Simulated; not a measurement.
Trial structure of Ga2PN, not yet relaxed:

```cif
data_structure
_symmetry_space_group_name_H-M 'P4/mmm'
_symmetry_Int_Tables_number 123
_cell_length_a 3.6846
_cell_length_b 3.6846
_cell_length_c 5.2187
_cell_angle_alpha 90.000
_cell_angle_beta 90.000
_cell_angle_gamma 90.000
_cell_volume 70.85
loop_
_atom_site_label
_atom_site_type_symbol
_atom_site_symmetry_multiplicity
_atom_site_Wyckoff_symbol
_atom_site_fract_x
_atom_site_fract_y
_atom_site_fract_z
_atom_site_occupancy
Ga1 Ga 1 b 0.00000 0.00000 0.50000 1
Ga2 Ga 1 c 0.50000 0.50000 0.00000 1
P1 P 1 a 0.00000 0.00000 0.00000 1
N1 N 1 d 0.50000 0.50000 0.50000 1
```

Theory: DFT PBE, scalar-relativistic, plane waves, PAW. Settings: cutoff 420 eV, Γ-centred mesh 6×6×4 on the computed 4-atom cell, Gaussian smearing of 0.10 eV; no spin polarisation.

Formation energies are uncorrected and refer to the elements' standard structures at the same level (N₂ as a molecule). The references include black phosphorus.

**Question.** How far from equilibrium is it?

**Answer.** The pressure is -15.5 GPa (the mean over three directions, positive in compression), the largest force is 0.00 eV/Å (symmetry fixes the atoms), and the energy is +0.62 eV/atom against the elements. The shortest distance is 2.61 Å.

**Question.** How much does it gain on relaxing, and where does it end?

**Answer.** Relaxing gains about 0.24 eV/atom (the start's value is from the coarse mesh, so the gain is rough) in 12 ionic steps and ends at +0.38 eV/atom on the finer mesh. The symmetry stays P4/mmm (No. 123). The volume per atom shrinks by 22.1 %, from 17.7 to 13.8 Å³. The shortest distance goes from 2.61 Å (Ga–N and Ga–P) to 2.39 Å (Ga–N and Ga–P). Conventional cell: a = 3.398 Å, c = 4.780 Å. Around Ga on its first site lie 2 P at 2.39 Å and 4 N at 2.40 Å; P is surrounded by 6 Ga at 2.39–2.40 Å; N has 6 Ga at 2.39–2.40 Å; 1 more site not described.

The last run used a 14×14×10 mesh (in the run's order of axes) for its 4-atom cell and Gaussian smearing of 0.10 eV. The reference form of P is held partly by dispersion forces, which this level lacks. The relaxation can't lower the symmetry of the start. Symmetry constrained the relaxation, so the result can be a saddle point. Another cell of Ga2PN relaxed alike, in P-4m2, lies 0.58 eV/atom lower, so this cell isn't the stable form at this level.

Wall times with 4 atoms in the input, where recorded: PBE single point (3 runs), 6.5 to 30 s each; PBE cell relaxation (3 runs), 41 s to 4.5 min each. They ran on one thread of Intel Xeon at 2.5 GHz (Skylake/Cascade Lake). Launch command: `dft run input.yaml --threads 1 --pin off --max-ram 2560MiB --backend cpu --events-out ev --progress --plain --runs-dir out`. Each time covers all that its run computed. The hosts were shared with other jobs. The program was a development build.
